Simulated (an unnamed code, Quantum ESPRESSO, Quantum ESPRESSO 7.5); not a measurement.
## Complex bands of LiBr, rock salt type, lattice constant set to 5.589 Å

Wanted: the complex band structure of LiBr, rock salt type, lattice constant set to 5.589 Å, as for a tunnel barrier.

Method: plane-wave DFT, LDA, GBRV ultrasoft pseudopotentials (cross-check by the unnamed code with PAW datasets), in Quantum ESPRESSO 7.5.

The structure was built from a prototype and need not be the compound's stable phase.

**1. The starting structure**

The structure is cubic, space group Fm-3m (No. 225). Conventional cell: a = 5.589 Å, b = 5.589 Å, c = 5.589 Å, α = 90.00°, β = 90.00°, γ = 90.00°. Nearest to Li lie 6 Br at 2.79 Å. Nearest to Br lie 6 Li at 2.79 Å. Farther neighbours and most contacts between anions are not listed.

**2. Ground state**

pwcond needs a cell whose third axis lies along the current and stands perpendicular to the other two.

scf.in reads:

```
&control
  prefix = 'scf'
  outdir = './out'
  pseudo_dir = './pseudo'
  calculation = 'scf'
  tprnfor = .true.
/
&system
  ibrav = 0
  nat = 4
  ntyp = 2
  ecutwfc = 40
  ecutrho = 200
  occupations = 'fixed'
  nbnd = 14
/
&electrons
  conv_thr = 1e-09
  mixing_beta = 0.6
  electron_maxstep = 120
/
ATOMIC_SPECIES
  Li  6.9400  li_lda_v1.4.uspp.F.UPF
  Br  79.9040  br_lda_v1.4.uspp.F.UPF
CELL_PARAMETERS angstrom
  3.95201980005161 0.00000000000000 0.00000000000000
  0.00000000000000 3.95201980005161 0.00000000000000
  0.00000000000000 0.00000000000000 5.58900000000000
ATOMIC_POSITIONS crystal
  Li  0.000000000000 0.000000000000 0.000000000000
  Br  0.500000000000 0.500000000000 0.000000000000
  Li  0.500000000000 0.500000000000 0.500000000000
  Br  0.000000000000 0.000000000000 0.500000000000
K_POINTS automatic
  6 6 6 0 0 0
```

On the command line:

```
OMP_NUM_THREADS=1 mpirun -n 2 pw.x -nk 2 -in scf.in > scf.out
```

The log of the run:

```text
Program PWSCF v.7.5 starts
[citation notice left out]

     Parallel version (MPI & OpenMP), running on       2 processor cores
     Number of MPI processes:                 2
     Threads/MPI process:                     1

     MPI processes distributed on     1 nodes
[...]
Current dimensions of program PWSCF are:
     Max number of different atomic species (ntypx) = 10
     Max number of k-points (npk) =  40000
     Max angular momentum in pseudopotentials (lmaxx) =  4
     Found identity + ( -0.5000 -0.5000 -0.5000) symmetry
     This is a supercell, fractional translations are disabled
     Message from routine setup:
     using ibrav=0 with symmetry is DISCOURAGED, use correct ibrav instead

     K-points division:     npool     =       2
     Subspace diagonalization in iterative solution of the eigenvalue problem:
     a serial algorithm will be used

     G-vector sticks info
     --------------------
     sticks:   dense  smooth     PW     G-vecs:    dense   smooth      PW
     Sum         885     717    221                28195    20167    3411

     Using Slab Decomposition

     bravais-lattice index     =            0
     lattice parameter (alat)  =       7.4682  a.u.
     unit-cell volume          =     589.0728 (a.u.)^3
     number of atoms/cell      =            4
     number of atomic types    =            2
     number of electrons       =        20.00
     number of Kohn-Sham states=           14
     kinetic-energy cutoff     =      40.0000  Ry
     charge density cutoff     =     200.0000  Ry
     scf convergence threshold =      1.0E-09
     mixing beta               =       0.6000
     number of iterations used =            8  plain     mixing
     Exchange-correlation=  SLA  PZ   NOGX NOGC
                           (   1   1   0   0   0   0   0)

     celldm(1)=   7.468235  celldm(2)=   0.000000  celldm(3)=   0.000000
     celldm(4)=   0.000000  celldm(5)=   0.000000  celldm(6)=   0.000000

     crystal axes: (cart. coord. in units of alat)
               a(1) = (   1.000000   0.000000   0.000000 )
               a(2) = (   0.000000   1.000000   0.000000 )
               a(3) = (   0.000000   0.000000   1.414214 )

     reciprocal axes: (cart. coord. in units 2 pi/alat)
               b(1) = (  1.000000  0.000000  0.000000 )
               b(2) = (  0.000000  1.000000  0.000000 )
               b(3) = (  0.000000  0.000000  0.707107 )

     PseudoPot. # 1 for Li read from file:
     ./pseudo/li_lda_v1.4.uspp.F.UPF
     Pseudo is Ultrasoft, Zval =  3.0
     Generated by new atomic code, or converted to UPF format
     Using radial grid of  751 points,  5 beta functions with:
                l(1) =   0
                l(2) =   0
                l(3) =   0
                l(4) =   1
                l(5) =   1
     Q(r) pseudized with 10 coefficients,  rinner =    1.150   1.150   1.150

     PseudoPot. # 2 for Br read from file:
     ./pseudo/br_lda_v1.4.uspp.F.UPF
     Pseudo is Ultrasoft + core correction, Zval =  7.0
     Generated by new atomic code, or converted to UPF format
     Using radial grid of  879 points,  6 beta functions with:
                l(1) =   0
                l(2) =   0
                l(3) =   1
                l(4) =   1
                l(5) =   2
                l(6) =   2
     Q(r) pseudized with  8 coefficients,  rinner =    1.100   1.100   1.100
                                                       1.100   1.100

     atomic species   valence    mass     pseudopotential
     Li                3.00     6.94000     Li( 1.00)
     Br                7.00    79.90400     Br( 1.00)

     16 Sym. Ops., with inversion, found

   Cartesian axes

     site n.     atom                  positions (alat units)
         1        Li     tau(   1) = (   0.0000000   0.0000000   0.0000000  )
         2        Br     tau(   2) = (   0.5000000   0.5000000   0.0000000  )
         3        Li     tau(   3) = (   0.5000000   0.5000000   0.7071068  )
         4        Br     tau(   4) = (   0.0000000   0.0000000   0.7071068  )

     number of k points=    40
                       cart. coord. in units 2pi/alat
        k(    1) = (   0.0000000   0.0000000   0.0000000), wk =   0.0092593
        k(    2) = (   0.0000000   0.0000000   0.1178511), wk =   0.0185185
        k(    3) = (   0.0000000   0.0000000   0.2357023), wk =   0.0185185
        k(    4) = (   0.0000000   0.0000000  -0.3535534), wk =   0.0092593
        k(    5) = (   0.0000000   0.1666667   0.0000000), wk =   0.0370370
        k(    6) = (   0.0000000   0.1666667   0.1178511), wk =   0.0740741
        k(    7) = (   0.0000000   0.1666667   0.2357023), wk =   0.0740741
        k(    8) = (   0.0000000   0.1666667  -0.3535534), wk =   0.0370370
        k(    9) = (   0.0000000   0.3333333   0.0000000), wk =   0.0370370
        k(   10) = (   0.0000000   0.3333333   0.1178511), wk =   0.0740741
[...]
k(   40) = (  -0.5000000  -0.5000000  -0.3535534), wk =   0.0092593

     Dense  grid:    28195 G-vectors     FFT dimensions: (  36,  36,  48)

     Smooth grid:    20167 G-vectors     FFT dimensions: (  32,  32,  45)

     Estimated max dynamical RAM per process >      73.52 MB

     Estimated total dynamical RAM >     140.16 MB

     Initial potential from superposition of free atoms

     starting charge      19.0985, renormalised to      20.0000
     Starting wfcs are   18 randomized atomic wfcs

     total cpu time spent up to now is        1.4 secs

     per-process dynamical memory:    34.6 Mb

     Self-consistent Calculation

     iteration #  1     ecut=    40.00 Ry     beta= 0.60
     Davidson diagonalization with overlap
     ethr =  1.00E-02,  avg # of iterations =  3.1

     Threshold (ethr) on eigenvalues was too large:
     Diagonalizing with lowered threshold

     Davidson diagonalization with overlap
     ethr =  1.96E-04,  avg # of iterations =  4.0

     total cpu time spent up to now is        2.9 secs

     total energy              =    -122.16274533 Ry
     estimated scf accuracy    <       0.04206682 Ry

     iteration #  2     ecut=    40.00 Ry     beta= 0.60
[...]
total energy              =    -122.16358279 Ry
     estimated scf accuracy    <       0.00342303 Ry

     iteration #  3     ecut=    40.00 Ry     beta= 0.60
[...]
total energy              =    -122.16415729 Ry
     estimated scf accuracy    <       0.00006513 Ry

     iteration #  4     ecut=    40.00 Ry     beta= 0.60
[...]
c_bands:  1 eigenvalues not converged
     c_bands:  1 eigenvalues not converged
     c_bands:  1 eigenvalues not converged
[...]
total energy              =    -122.16421028 Ry
     estimated scf accuracy    <       0.00000572 Ry

     iteration #  5     ecut=    40.00 Ry     beta= 0.60
[...]
total energy              =    -122.16421138 Ry
     estimated scf accuracy    <       0.00000090 Ry

     iteration #  6     ecut=    40.00 Ry     beta= 0.60
[...]
total energy              =    -122.16421159 Ry
     estimated scf accuracy    <          8.0E-09 Ry

     iteration #  7     ecut=    40.00 Ry     beta= 0.60
[...]
total energy              =    -122.16421161 Ry
     estimated scf accuracy    <       0.00000002 Ry

     iteration #  8     ecut=    40.00 Ry     beta= 0.60
[...]
End of self-consistent calculation

          k = 0.0000 0.0000 0.0000 (  2509 PWs)   bands (ev):

   -42.0268 -42.0255 -12.0021 -11.4197  -1.3935   0.2700   0.2700   1.3419
     1.3419   1.3419   5.7866   7.3370   8.3208  12.3051

          k = 0.0000 0.0000 0.1179 (  2513 PWs)   bands (ev):

   -42.0267 -42.0256 -11.9679 -11.4644  -1.2396   0.3322   0.3322   1.0872
     1.2581   1.2581   6.1609   7.4682   8.4456  11.6501

          k = 0.0000 0.0000 0.2357 (  2533 PWs)   bands (ev):

   -42.0265 -42.0259 -11.8713 -11.5817  -0.8108   0.4933   0.5077   0.5077
     1.0396   1.0396   7.0913   7.8440   8.8175  10.1704

          k = 0.0000 0.0000-0.3536 (  2566 PWs)   bands (ev):

   -42.0262 -42.0262 -11.7316 -11.7316  -0.1934  -0.1934   0.7631   0.7631
     0.7631   0.7631   8.0494   8.0494   9.3783   9.3783

          k = 0.0000 0.1667 0.0000 (  2525 PWs)   bands (ev):

   -42.0266 -42.0256 -11.9355 -11.4246  -1.2227  -0.1002   0.3935   0.7473
     1.1677   1.3478   6.4262   7.6042   9.0224  10.7566

          k = 0.0000 0.1667 0.1179 (  2538 PWs)   bands (ev):

   -42.0265 -42.0256 -11.9051 -11.4632  -1.1351   0.0232   0.4352   0.4506
     1.2759   1.2760   6.5816   7.7154   9.1036  10.6397

[...]
highest occupied, lowest unoccupied level (ev):     1.3478    5.7866

!    total energy              =    -122.16421162 Ry
     estimated scf accuracy    <          2.3E-11 Ry

     The total energy is the sum of the following terms:
     one-electron contribution =     -18.60784838 Ry
     hartree contribution      =      13.61929433 Ry
     xc contribution           =     -58.15269874 Ry
     ewald contribution        =     -59.02295883 Ry

     convergence has been achieved in   8 iterations

     Forces acting on atoms (cartesian axes, Ry/au):

     atom    1 type  1   force =     0.00000000    0.00000000    0.00000000
     atom    2 type  2   force =     0.00000000    0.00000000    0.00000000
     atom    3 type  1   force =     0.00000000    0.00000000    0.00000000
     atom    4 type  2   force =     0.00000000    0.00000000    0.00000000

     Total force =     0.000000     Total SCF correction =     0.000000

[...]
=------------------------------------------------------------------------------=
   JOB DONE.
=------------------------------------------------------------------------------=
```

Elapsed: 9.7 s, on 2 MPI ranks of Intel Xeon Platinum 8488C (Sapphire Rapids), shared host; peak memory 0.18 GiB; 19 s of CPU time.

Numbers from this step:

- free energy: -1662.1288 eV
- valence top, on the run's zero: 1.348 eV
- conduction bottom, on the run's zero: 5.787 eV
- gap by band count: 4.439 eV

The program's own clock; routines nest. Time by routine:

```
  routine  wall time (s)  calls
    PWSCF           8.98      1
electrons           7.43      1
  c_bands           5.77      9
  cegterg           4.84    180
    h_psi           3.81    917
 vloc_psi           3.08    917
     fftw           2.99  18060
 init_run           1.26      1
 sum_band           1.24      9
   hinit0           0.53      1
   calbec           0.53   1177
      fft           0.43     57
  wfcinit           0.42      1
     newd           0.42      9
```

The run needed 8 iterations to bring the estimated error under 1e-09 Ry.

(Part 1 of 4 ends here.)

[Logs are printed without paths, hosts, clocks, repeated set-up lines and the standing remarks that a program may print on its own settings, such as how far it seeks lower states.]

[Hosts, paths, dates, database ids (printed as entryN), source tags and the programs' standing remarks are cut or masked in the printed files.]

[Maps of the electrostatic potential energy from the unnamed code leave out the sawtooth potential of an applied field or a dipole correction, so their vacuum need not be flat; planar profiles and work functions include it.]
